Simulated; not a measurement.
Computed with an electronic-structure code, DFT PBE, scalar-relativistic, plane waves, PAW. All cells share a 420 eV cutoff and Γ-centred k meshes spaced about 0.3 Å⁻¹ or finer (0.25 for metals, 2π included). No spin polarisation.

Relaxed structures of Cs4La3B, with energies over the first row. Coordination counts Cs or La atoms around B (for each partner element, those within 1.25 times its shortest distance or 1.15 times the sum of covalent radii, where it is the nearest in units of that sum or under 1.3).

```csv
#,form,sites,V (Å³/atom),coordination,ΔE (meV/atom)
1,P-3m1,"Cs 2d, 2d; La 3e; B 1a",83.8,B 6,0
2,P4/mmm,"Cs 4i; La 2e, 1d; B 1b",56.9,B 4,62
3,P6mm,"Cs 2b, 2b; La 2b, 1a; B 1a",49.6,B 1,100
```

A further structure, relaxed alike:

```
Cs La B
1.0
     7.35352    0.00000    0.00000
    -3.67676    6.36834    0.00000
     0.00000    0.00000   10.80091
Cs La B
4 3 1
Direct
  0.66667 0.33333 0.43353
  0.66667 0.33333 0.93027
  0.33333 0.66667 0.56647
  0.33333 0.66667 0.06973
  0.00000 0.00000 0.00000
  0.00000 0.00000 0.72038
  0.00000 0.00000 0.27962
  0.00000 0.00000 0.50000
```

Question: Where does it fall in the ranking, and at what energy?

Answer: It is the highest, 130 meV/atom above row 1, with space group P-3m1 (No. 164) and 63.2 Å³/atom. Counting Cs or La atoms around B, this cell has B 2 and row 1 has B 6. Cs on its first site is surrounded by 3 B at 4.31 Å, 3 Cs at 4.48 Å, 3 La at 4.56 Å, 3 La at 5.26 Å and 2 Cs at 5.37–5.44 Å; around Cs on its second site lie 3 La at 4.31 Å, 3 Cs at 4.50 Å, 3 La at 4.81 Å and 2 Cs at 5.37–5.44 Å; La on a site of symmetry -3m has 2 La at 3.02 Å and 6 Cs at 4.31 Å; B has 2 La at 2.38 Å and 6 Cs at 4.31 Å; 1 more site not described.

Even the lowest cell shown lies +0.61 eV/atom against the elements' standard structures at this level. A magnetic state wasn't ruled out in cells without spin, among them P4/mmm, P-3m1 at 63.2 Å³/atom. With atoms moved at random, row 1 (by 0.34 eV/atom) fell into a lower structure. Row 2, row 3 and the further cell had no clear such test and can be saddle points. Some structure types and database cells were kept out of the candidates from the start, so a known form may be missing.

Wall-clock times, where recorded: PBE cell relaxation (4 runs, 8 atoms), 88 s to 10 min each on one thread; PBE phonon run, 10 min on 3 threads. They ran on Arm Neoverse V1. Launch command of the longest: `dft run input.yaml --threads 3 --pin off --max-ram 7680MiB --backend cpu --events-out ev --progress --plain --runs-dir out`. This isn't a like-for-like benchmark. The hosts were shared with other jobs. The program was a development build.
